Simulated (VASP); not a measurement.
# Si2HC2 in VASP: a series of runs, part 2 of 2

VASP 6.6.1. The steps go on from the part before.

## (3) Relaxation of the atoms, PBE

Input file INCAR:

```
PREC = Accurate
ENCUT = 520
EDIFF = 1E-6
ISMEAR = 0
SIGMA = 0.02
LREAL = F
LASPH = T
NELM = 100
ALGO = Fast
ISIF = 2
LWAVE = F
LCHARG = F
LDIPOL = T
IDIPOL = 3
DIPOL = 0.5 0.5 0.494
GGA = PE
IBRION = 2
NSW = 100
EDIFFG = -0.005
```

Input file KPOINTS:

```
Automatic mesh
0
Gamma
  9 9 1
```

Input file POSCAR:

```
Si2HC2
1.0
    3.0800000000      0.0000000000      0.0000000000
   -1.5400000000      2.6673582437      0.0000000000
    0.0000000000      0.0000000000     25.7900000000
C Si H
4 4 2
Selective dynamics
Direct
    0.0000000000      0.0000000000      0.3334625824  F F F
    0.3333333333      0.6666666667      0.4311748740  T T T
    0.6666666667      0.3333333333      0.5288871656  T T T
    0.3333333333      0.6666666667      0.6265994572  T T T
    0.3333333333      0.6666666667      0.3578906553  F F F
    0.6666666667      0.3333333333      0.4556029469  T T T
    0.3333333333      0.6666666667      0.5533152385  T T T
    0.0000000000      0.0000000000      0.6510275301  T T T
    0.0000000000      0.0000000000      0.7091896084  T T T
    0.0000000000      0.0000000000      0.2908103916  F F F
```

Potentials or basis: VASP PAW PBE potentials, release 64 (C, Si, H).

The run is started by

```bash
$ cat potpaw_PBE.64/C/POTCAR potpaw_PBE.64/Si/POTCAR potpaw_PBE.64/H/POTCAR > POTCAR
$ mpirun -np 1 vasp_std > vasp.out
```

OUTCAR:

```text
PREC = Accurate
   ENCUT = 520
   EDIFF = 1E-6
   ISMEAR = 0
   LREAL = F
   LASPH = T
   NELM = 100
   ISIF = 2
   GGA = PE
   IBRION = 2
   NSW = 100
   EDIFFG = -0.005

 ion  position               nearest neighbor table
   1  0.000  0.000  0.333-  10 1.10   5 1.89   5 1.89   5 1.89
   2  0.333  0.667  0.431-   6 1.89   6 1.89   6 1.89   5 1.89
   3  0.667  0.333  0.529-   7 1.89   7 1.89   7 1.89   6 1.89
   4  0.333  0.667  0.627-   8 1.89   8 1.89   8 1.89   7 1.89
   5  0.333  0.667  0.358-   1 1.89   1 1.89   1 1.89   2 1.89   6 3.08   6 3.08   6 3.08
   6  0.667  0.333  0.456-   2 1.89   2 1.89   2 1.89   3 1.89   7 3.08   5 3.08   7 3.08   5 3.08
                             7 3.08   5 3.08
   7  0.333  0.667  0.553-   3 1.89   3 1.89   3 1.89   4 1.89   6 3.08   8 3.08   6 3.08   8 3.08
                             8 3.08   6 3.08
   8  0.000  0.000  0.651-   9 1.50   4 1.89   4 1.89   4 1.89   7 3.08   7 3.08   7 3.08
   9  0.000  0.000  0.709-   8 1.50
  10  0.000  0.000  0.291-   1 1.10

  LATTYP: Found a hexagonal cell.
 ALAT       =     3.0800000000
 C/A-ratio  =     8.3733766234

  Lattice vectors:

 A1 = (   3.0800000000,   0.0000000000,   0.0000000000)
 A2 = (  -1.5400000000,   2.6673582437,   0.0000000000)
 A3 = (   0.0000000000,   0.0000000000,  25.7900000000)

[... 330 lines left out ...]

 number of electron      34.0000001 magnetization

------------------------ aborting loop because EDIFF is reached ----------------------------------------
[... 83 lines left out ...]
--------------------------------------- Ionic step       17  -------------------------------------------

 number of electron      34.0000001 magnetization

 dipolmoment           0.000000      0.000000      0.079683 electrons x Angstroem

 Free energy of the ion-electron system (eV)
  ---------------------------------------------------
  ext. energy  EPLUGINS =         0.00000000
  ---------------------------------------------------
  free energy    TOTEN  =       -67.07878283 eV

  energy without entropy =      -67.07878283  energy(sigma->0) =      -67.07878283

 E-fermi :   0.4265     XC(G=0):  -5.3833

 val. band max:        0.3108616777   @ k =   0.0000   0.0000   0.0000
 cond. band min:       2.8661006742   @ k =   0.4444  -0.0000   0.0000
 fundamental gap:      2.5552389964
 Fermi energy:         0.4264640689

 k-point     1 :       0.0000    0.0000    0.0000
  band No.  band energies     occupation
      1     -14.8883      2.00000
      2     -14.2259      2.00000
      3     -13.2699      2.00000
      4     -12.1989      2.00000
      5      -7.9344      2.00000
      6      -6.6046      2.00000
[... 301 lines left out ...]
     22       6.3950      0.00000
     23       7.3891      0.00000

------------------------ aborting loop because EDIFF is reached ----------------------------------------

 vacuum level on the upper side and lower side of the slab       (xc-potential included)         0.757        -0.935

  FORCE on cell =-STRESS in cart. coord.  units (eV):
  Direction    XX          YY          ZZ          XY          YZ          ZX
  --------------------------------------------------------------------------------------
  -------------------------------------------------------------------------------------
  Total        1.9399610      1.9399610     -0.2509094      0.0000000      0.0000000      0.0000000
  in kB       14.6696644     14.6696644     -1.8973353      0.0000000      0.0000000      0.0000000
  external PRESSURE =       9.1473312 kB  Pullay stress =       0.0000000 kB
[... 25 lines left out ...]
  FREE ENERGIE OF THE ION-ELECTRON SYSTEM (eV)
  ---------------------------------------------------
  free  energy   TOTEN  =       -67.0787828315 eV

  energy  without entropy=      -67.0787828315  energy(sigma->0) =      -67.07878283

 reached required accuracy - stopping structural energy minimisation

 vacuum level on the upper side and lower side of the slab         6.051         4.320
```

OSZICAR:

```text
N       E                     dE             d eps       ncg     rms          rms(c)
DAV:   1     0.202860029252E+03    0.20286E+03   -0.13679E+04   552   0.119E+03
DAV:   2    -0.495591504716E+02   -0.25242E+03   -0.24469E+03   815   0.240E+02
DAV:   3    -0.743521008752E+02   -0.24793E+02   -0.24650E+02   658   0.792E+01
DAV:   4    -0.753600703135E+02   -0.10080E+01   -0.10059E+01   761   0.189E+01
[... 126 lines left out ...]
       N       E                     dE             d eps       ncg     rms          rms(c)
DAV:   1    -0.670787786949E+02   -0.32596E-04   -0.11531E-02   573   0.686E-01    0.305E-02
RMM:   2    -0.670787848305E+02   -0.61357E-05   -0.20685E-04   562   0.972E-02    0.157E-02
RMM:   3    -0.670787825667E+02    0.22638E-05   -0.35976E-05   574   0.395E-02    0.731E-03
RMM:   4    -0.670787828315E+02   -0.26478E-06   -0.89461E-06   520   0.186E-02
  17 F= -.67078783E+02 E0= -.67078783E+02  d E =-.104895E-03
```

CONTCAR:

```text
Si2HC2
   1.00000000000000
     3.0800000000000001    0.0000000000000000    0.0000000000000000
    -1.5400000000000000    2.6673582436999999    0.0000000000000000
     0.0000000000000000    0.0000000000000000   25.7899999999999991
  C               Si              H
     4     4     2
Selective dynamics
Direct
     0.0000000000000000    0.0000000000000000    0.3334625824000028   F   F   F
     0.3333333332999970    0.6666666667000030    0.4312218803040472   T   T   T
     0.6666666667000030    0.3333333332999970    0.5297262908212977   T   T   T
     0.3333333332999970    0.6666666667000030    0.6278227895629698   T   T   T
     0.3333333332999970    0.6666666667000030    0.3578906552999968   F   F   F
     0.6666666667000030    0.3333333332999970    0.4560555216876325   T   T   T
     0.3333333332999970    0.6666666667000030    0.5543349022953050   T   T   T
     1.0000000000000000    0.0000000000000000    0.6520093098079861   T   T   T
     0.0000000000000000    0.0000000000000000    0.7101527991639115   T   T   T
     0.0000000000000000    0.0000000000000000    0.2908103915999973   F   F   F

  0.00000000E+00  0.00000000E+00  0.00000000E+00
  0.00000000E+00  0.00000000E+00  0.00000000E+00
  0.00000000E+00  0.00000000E+00  0.00000000E+00
  0.00000000E+00  0.00000000E+00  0.00000000E+00
  0.00000000E+00  0.00000000E+00  0.00000000E+00
  0.00000000E+00  0.00000000E+00  0.00000000E+00
  0.00000000E+00  0.00000000E+00  0.00000000E+00
  0.00000000E+00  0.00000000E+00  0.00000000E+00
  0.00000000E+00  0.00000000E+00  0.00000000E+00
  0.00000000E+00  0.00000000E+00  0.00000000E+00
```

It took 5.4 min on 1 thread of Intel Xeon Platinum 8559C (Emerald Rapids), shared host; peak memory 0.35 GiB.

What came out:

- Free energy: -67.0788 eV
- Energy gained by relaxing: 0.3 meV/atom
- Ionic steps: 17
- Band gap on the k mesh: 2.56 eV, indirect (least direct gap 3.36 eV)

Step by step:
| step | energy change (eV) | largest force (eV/Å) | pressure (GPa) |
| --- | --- | --- | --- |
| 1 | 0.0000 | 0.6715 | 1.13 |
| 2 | -0.0008 | 0.7126 | 1.14 |
| 3 | -0.0011 | 0.6750 | 1.13 |
| 4 | -0.0015 | 0.7045 | 1.14 |
| 5 | -0.0015 | 0.7032 | 1.14 |
| 6 | -0.0017 | 0.6818 | 1.13 |
| 7 | -0.0018 | 0.6709 | 1.12 |
| 8 | -0.0019 | 0.6717 | 1.12 |
| 9 | -0.0020 | 0.6733 | 1.10 |
| 10 | -0.0023 | 0.6771 | 1.07 |
| 11 | -0.0023 | 0.6786 | 1.06 |
| 12 | -0.0024 | 0.6795 | 1.04 |
| 13 | -0.0027 | 0.6820 | 0.99 |
| 14 | -0.0027 | 0.6818 | 0.98 |
| 15 | -0.0028 | 0.6812 | 0.94 |
| 16 | -0.0029 | 0.6809 | 0.93 |
| 17 | -0.0029 | 0.6804 | 0.91 |

Final structure:
```cif
data_structure
_symmetry_space_group_name_H-M 'P 1'
_symmetry_Int_Tables_number 1
_cell_length_a 3.0800
_cell_length_b 3.0800
_cell_length_c 25.7900
_cell_angle_alpha 90.000
_cell_angle_beta 90.000
_cell_angle_gamma 120.000
_cell_volume 211.88
loop_
_atom_site_label
_atom_site_type_symbol
_atom_site_fract_x
_atom_site_fract_y
_atom_site_fract_z
_atom_site_occupancy
C1 C 0.00000 0.00000 0.33346 1
C2 C 0.33333 0.66667 0.43122 1
C3 C 0.66667 0.33333 0.52973 1
C4 C 0.33333 0.66667 0.62782 1
Si1 Si 0.33333 0.66667 0.35789 1
Si2 Si 0.66667 0.33333 0.45606 1
Si3 Si 0.33333 0.66667 0.55433 1
Si4 Si 0.00000 0.00000 0.65201 1
H1 H 0.00000 0.00000 0.71015 1
H2 H 0.00000 0.00000 0.29081 1
```

Levels at points of the mesh, in eV from the valence-band top:
| k point | band 14 | band 15 | band 16 | band 17 | band 18 | band 19 | band 20 | band 21 |
| --- | --- | --- | --- | --- | --- | --- | --- | --- |
| (0.00, 0.00, 0.00) | -0.27 | -0.27 | 0.00 | 0.00 | 3.36 | 4.76 | 5.14 | 5.25 |

A hybrid or GW would open this gap; PBE tends to underestimate it.

## (4) Single point, r2SCAN

Input file POSCAR:

```
Si2HC2
1.0
    3.0800000000      0.0000000000      0.0000000000
   -1.5400000000      2.6673582437      0.0000000000
    0.0000000000      0.0000000000     25.7900000000
C Si H
4 4 2
Direct
    0.0000000000      0.0000000000      0.3334625824
    0.3333333333      0.6666666667      0.4308788508
    0.6666666667      0.3333333333      0.5287808272
    0.3333333333      0.6666666667      0.6262432336
    0.3333333333      0.6666666667      0.3578906553
    0.6666666667      0.3333333333      0.4554408691
    0.3333333333      0.6666666667      0.5531053507
    0.0000000000      0.0000000000      0.6501639486
    0.0000000000      0.0000000000      0.7079274195
    0.0000000000      0.0000000000      0.2908103916
```

Input file INCAR.step1:

```
ALGO     = Normal         # electronic algorithm
DIPOL    = 0.5 0.5 0.493
EDIFF    = 1E-4           # SCF threshold, eV
ENCUT    = 520            # plane-wave cutoff, eV
GGA      = PE             # functional
IDIPOL   = 3            
ISMEAR   = 0              # smearing method
LASPH    = True           # aspherical terms in the spheres
LCHARG   = False          # write CHGCAR
LDIPOL   = True         
LREAL    = False          # projectors in reciprocal space
LWAVE    = True           # write WAVECAR
NBANDS   = 28             # bands
NELM     = 100            # most SCF steps
PREC     = Accurate       # precision mode
SIGMA    = 0.02           # smearing width, eV
```

Input file INCAR.step2:

```
ALGO     = Normal         # electronic algorithm
DIPOL    = 0.5 0.5 0.493
EDIFF    = 1E-7           # SCF threshold, eV
ENCUT    = 520            # plane-wave cutoff, eV
IDIPOL   = 3            
ISIF     = 2              # what is computed and relaxed
ISMEAR   = 0              # smearing method
ISTART   = 1            
LASPH    = True           # aspherical terms in the spheres
LCHARG   = True           # write CHGCAR
LDIPOL   = True         
LELF     = True           # ELF
LMIXTAU  = True         
LREAL    = False          # projectors in reciprocal space
LVACPOTAV= True         
LVHAR    = True         
LWAVE    = False          # write WAVECAR
METAGGA  = R2SCAN         # meta-GGA
NBANDS   = 28             # bands
NELM     = 100            # most SCF steps
PREC     = Accurate       # precision mode
SIGMA    = 0.02           # smearing width, eV
```

Input file KPOINTS:

```
k-points
0
Gamma
  9 9 1
```

The run is started by

```bash
$ cat potpaw_PBE.64/C/POTCAR potpaw_PBE.64/Si/POTCAR potpaw_PBE.64/H/POTCAR > POTCAR
$ cp INCAR.step1 INCAR
$ mpirun -np 1 vasp_std > vasp.out
$ cp INCAR.step2 INCAR
$ mpirun -np 1 vasp_std > vasp.out
```

It took 5.8 min on 1 thread of Intel Xeon Platinum 8559C (Emerald Rapids), shared host; peak memory 0.39 GiB.

Results (log left out):

```yaml
Free_energy: -84.2295 eV
Largest_force: 0.813 eV/Å
Band_gap_on_the_k_mesh: 2.95 eV, indirect (least direct gap 4.07 eV)
Ionisation_potential_of_the_upper_face: 6.06 eV
```

Forces in eV/Å, atoms in the order of the input:
```
C    0.000  0.000  0.785
C    0.000  0.000 -0.005
C    0.000  0.000 -0.002
C    0.000  0.000  0.001
Si   0.000  0.000 -0.813
Si   0.000  0.000  0.000
Si   0.000  0.000  0.002
Si   0.000  0.000  0.018
H    0.000  0.000 -0.025
H    0.000  0.000  0.039
```

Levels at points of the mesh, in eV from the valence-band top:
```csv
k point,band 13,band 14,band 15,band 16,band 17,band 18,band 19,band 20,band 21,band 22
"(0.00, 0.00, 0.00)",-0.70,-0.30,-0.30,0.00,0.00,4.07,5.15,5.76,5.91,6.28
```

Caveat: the PAW data sets were made with another functional, which shifts forces and pressure a little.

## (5) The runs side by side

```tsv
task	level	cell	atoms held fixed (from 0)	gap on the mesh (eV)	largest force (eV/Å)
single point	PBE	as given	-	2.56	0.68
relaxation of the atoms	PBE	atoms relaxed	[0, 9, 4]	2.56	-
single point	r2SCAN	as given	-	2.95	0.81
```

Alike in all rows: potentials or basis VASP PAW PBE potentials, release 64 (C, Si, H); no spin polarisation; k mesh 9 × 9 × 1; cutoff (eV) 520; smearing gaussian 0.02 eV.

Caveats: the PAW data sets were made with another functional, which shifts forces and pressure a little (some runs).

Total energies depend on the potentials used, so only differences within one code and one set of settings carry meaning.
